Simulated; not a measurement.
Theory: DFT PBE, scalar-relativistic, plane waves, PAW. All cells share a 420 eV cutoff and Γ-centred k meshes spaced at most about 0.3 Å⁻¹ (about 0.25 or finer for metals, 2π included). No spin polarisation.

All energies are static (0 K, no zero-point motion).

Compare these two cells of NbAl4F3, each relaxed at this level.

1.

```yaml
crystal:
  lattice:
    - [2.84093, -4.08593, 0.00000]
    - [2.84093, 4.08593, 0.00000]
    - [-0.91884, 0.00000, 5.80203]
  atoms:
    - { symbol: Al, position: [0.85061, 0.35118, 0.32431] }
    - { symbol: Al, position: [0.35118, 0.85061, 0.32431] }
    - { symbol: Al, position: [0.32044, 0.32044, 0.10428] }
    - { symbol: Al, position: [0.90099, 0.90099, 0.63587] }
    - { symbol: Nb, position: [0.82643, 0.82643, 0.17505] }
    - { symbol: F, position: [0.21592, 0.21592, 0.78975] }
    - { symbol: F, position: [0.65841, 0.95477, 0.82855] }
    - { symbol: F, position: [0.95477, 0.65841, 0.82855] }
```

2.

```yaml
crystal:
  lattice:
    - [2.85901, 0.00000, 0.00000]
    - [0.00000, 3.71563, 6.63763]
    - [0.00000, -3.71563, 6.63763]
  atoms:
    - { symbol: Al, position: [0.50000, 0.40303, 0.40303] }
    - { symbol: Al, position: [0.00000, 0.31581, 0.96681] }
    - { symbol: Al, position: [0.00000, 0.96681, 0.31581] }
    - { symbol: Al, position: [0.50000, 0.75993, 0.75993] }
    - { symbol: Nb, position: [0.00000, 0.58131, 0.58131] }
    - { symbol: F, position: [0.00000, 0.85024, 0.85024] }
    - { symbol: F, position: [0.50000, 0.13348, 0.48940] }
    - { symbol: F, position: [0.50000, 0.48940, 0.13348] }
```

Question: Which form is favoured at zero pressure, and by what margin per atom?

Answer: Cell 1 is lower, by 151 meV/atom. Cell 1 has space group Cm (No. 8), 16.8 Å³/atom and no gap on its mesh; cell 2 has space group Amm2 (No. 38), 17.6 Å³/atom and no gap. Counting F atoms around Al and Nb (those within 1.25 times the shortest such distance or 1.15 times the sum of covalent radii, 1.27 where that leaves under three; a plus sign parts nearer from farther groups; the shortest distance is added where it exceeds 1.18 times the sum of covalent radii; a slash parts the counts of unlike sites), cell 1 has Nb 2, Al 1/3/4+2 from 3.1 Å and cell 2 has Nb 1+8 from 3.6 Å, Al 2/2 from 2.7 Å. The denser one is the lower, and pressure would at first widen the difference. Both come from invented guesses. The lowest form computed isn't among them: it has space group P4mm (No. 99), 19.5 Å³/atom and lies 7 meV/atom below the best shown.

A magnetic state wasn't ruled out in cells without spin, among them Cm, Amm2. Cells relaxed within their symmetry can be saddle points. Some types were kept out of the candidates beforehand, so the set may lack a known form.
